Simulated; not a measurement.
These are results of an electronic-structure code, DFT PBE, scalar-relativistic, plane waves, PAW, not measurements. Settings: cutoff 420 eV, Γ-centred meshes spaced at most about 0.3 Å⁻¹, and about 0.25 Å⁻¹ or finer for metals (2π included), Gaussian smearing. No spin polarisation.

Each guess is relaxed in cell and atoms at zero pressure, on a coarse mesh first where it starts far from rest and then on a converged one. The steps can't lower the symmetry of the start, but it can rise. Energies are static (0 K, no zero-point motion).

Two unrelaxed guesses for Li₂TaO₂:

A.

```
Li Ta O
1.0
     3.58948    0.00000    0.00000
    -1.79474    3.10858    0.00000
     0.00000    0.00000    6.11894
Li Ta O
2 1 2
Cartesian
  1.7948 1.0362 2.3281
  0.0000 2.0724 3.7908
  0.0000 0.0000 0.0000
  1.7948 1.0362 4.5653
  0.0000 2.0724 1.5537
```

B.

```
Li Ta O
1.0
    -1.70657    1.70657    4.55520
     1.70657   -1.70657    4.55520
     1.70657    1.70657   -4.55520
Li Ta O
2 1 2
Direct
  0.37500 0.37500 0.00000
  0.62500 0.62500 0.00000
  0.00000 0.00000 0.00000
  0.75000 0.25000 0.50000
  0.25000 0.75000 0.50000
```

Task: Where do they end, and which end is lower?

Result: A ends lower, by 0.84 eV/atom. A: P-3m1 at 13.7 Å³/atom → P-3m1 at 11.7 Å³/atom; B: I4/mmm at 10.6 Å³/atom → I4/mmm at 8.9 Å³/atom. Counting O atoms around Li and Ta (those within 1.25 times the shortest such distance or 1.15 times the sum of covalent radii), the end of A has Li 3, Ta 6 and the end of B has Li 4, Ta 8. End of A. Conventional cell: a = 2.865 Å, c = 8.214 Å. Li is surrounded by 3 O at 1.95 Å, 6 Li at 2.87 Å and 3 Ta at 3.01 Å; around Ta lie 6 O at 2.23 Å, 6 Ta at 2.87 Å and 6 Li at 3.01 Å; O is surrounded by 3 Li at 1.95 Å and 3 Ta at 2.23 Å. End of B. Conventional cell: a = 3.561 Å, c = 7.004 Å. Li is surrounded by 4 O at 1.89 Å, 1 Li at 2.22 Å, 1 Ta at 2.39 Å and 4 Ta at 2.75 Å; Ta has 2 Li at 2.39 Å, 8 O at 2.50 Å and 8 Li at 2.75 Å; O has 4 Li at 1.89 Å and 4 Ta at 2.50 Å.

Ends held by symmetry can be saddle points. Weakly bound directions are ill-defined at this level, which has no dispersion term (P-3m1), and this can change margins and order among such cells. These runs have no spin–orbit coupling, which can matter for Ta. In P-3m1, I4/mmm an odd number of electrons in the primitive cell allows no gap without spin; a larger cell or a magnetic state could open one. A magnetic state wasn't ruled out in cells without spin, among them P-3m1, I4/mmm.
